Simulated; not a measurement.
The calculation used an electronic-structure code, DFT PBE, scalar-relativistic, plane waves, PAW. Cutoff 420 eV, Γ-centred meshes of about 0.25 Å⁻¹ or finer for metals and 0.3 Å⁻¹ for insulators (2π included), Gaussian smearing. No spin polarisation.

Temperature and zero-point effects are left out.

Two forms of RuW₂ were relaxed alike.

A. Space group P-3m1 (No. 164), trigonal, a = 4.420 Å, c = 2.753 Å. Ru is surrounded by 6 W at 2.73 Å, 2 Ru at 2.75 Å and 6 W at 3.11 Å; W is surrounded by 5 W at 2.68–2.75 Å, 3 Ru at 2.73 Å, 3 Ru at 3.11 Å and 3 W at 3.21 Å.

B. Space group I4/mmm (No. 139), tetragonal, a = 3.167 Å, c = 9.334 Å. Around Ru lie 8 W at 2.75 Å, 2 W at 3.07 Å and 4 Ru at 3.17 Å; around W lie 4 W at 2.68 Å, 4 Ru at 2.75 Å, 1 Ru at 3.07 Å and 5 W at 3.17–3.20 Å.

Problem. Which form is favoured at zero pressure, and by what margin per atom?

Solution. A is lower, by 15 meV/atom. A has Ru and W ordered on bcc sites, space group P-3m1 (No. 164), 15.5 Å³/atom and no gap on its mesh; B has the MoSi2 (C11b) type, space group I4/mmm (No. 139), 15.6 Å³/atom and no gap. Even the lower one lies +0.24 eV/atom against the reference forms of the elements (uncorrected), so neither is stable at this level. Both come from trial cells of a structure search, whose lowest cell (P4/nmm, 15.7 Å³/atom) lies 121 meV/atom below the lower of the two.

For metals, differences of a few meV/atom aren't resolved. Spin–orbit coupling, which can matter for W, is left out. Trial moments fell under 0.15 μB along the way in P-3m1 and I4/mmm; another start might hold them. Cells relaxed within their symmetry can be saddle points. Some structure types and database cells were kept out of the candidates from the start, so a known form may be missing.

Wall times, where recorded: PBE single point (2 runs, 3 atoms), 24 to 32 s each; PBE cell relaxation (3 runs, 3 to 6 atoms), 2.9 to 4.6 min each. They ran on one thread of Intel Xeon at 2.5 GHz (Skylake/Cascade Lake). Launch command: `dft run input.yaml --threads 1 --pin off --max-ram 2560MiB --backend cpu --events-out ev --progress --plain --runs-dir out`. The times give a sense of scale, and aren't a controlled comparison. The hosts were shared, and the program was a development build.
